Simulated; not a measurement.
Below is a relaxed structure of SrIr2. The cell was found from a structure generator's guess, not taken from experiment.

All numbers below come from an electronic-structure code, DFT PBE, scalar-relativistic, plane waves, PAW. Cutoff 420 eV, Γ-centred mesh, Gaussian smearing, no spin polarisation.

```
Sr Ir
1.0
     4.23092    0.00000    0.00000
    -2.11546    3.66409    0.00000
     0.00000    0.00000    4.68452
Sr Ir
1 2
Direct
  0.00000 0.00000 0.00000
  0.66667 0.33333 0.50000
  0.33333 0.66667 0.50000
```

The zero of energy is the elements' standard structures at the same level; no fitted shifts are applied.

Problem. Find its symmetry and describe it.

Solution. P6/mmm (No. 191), the AlB2 type. Conventional cell: a = 4.231 Å, c = 4.685 Å. Sr has 12 Ir at 3.38 Å and 6 Sr at 4.23 Å; Ir has 3 Ir at 2.44 Å and 6 Sr at 3.38 Å.

Problem. How far does it lie from the elements in energy?

Solution. −0.13 eV/atom. It lies below the elements, which doesn't yet make it stable against other compounds or structures.

Problem. Is it a metal?

Solution. Yes, bands cross the Fermi level on the 12×12×10 mesh.

The last run used a 12×12×10 mesh (in the run's order of axes) for its 3-atom cell and Gaussian smearing of 0.10 eV. Spin–orbit coupling, which can matter for Ir, is left out. The cell is a metal run without spin; a magnetic state may lie lower. Symmetry constrained the relaxation, so the result can be a saddle point.

Wall times with 3 atoms in the input, where recorded: PBE single point, 1.6 s; PBE cell relaxation (2 runs), 43 s each. They ran on one thread of Arm Neoverse V2. Launch command: `dft run input.yaml --threads 1 --pin off --max-ram 2048MiB --backend cpu --events-out ev --progress --plain --runs-dir out`. The times give a sense of scale, and aren't a controlled comparison. The hosts were shared, so the times are rough. The program was a development build.
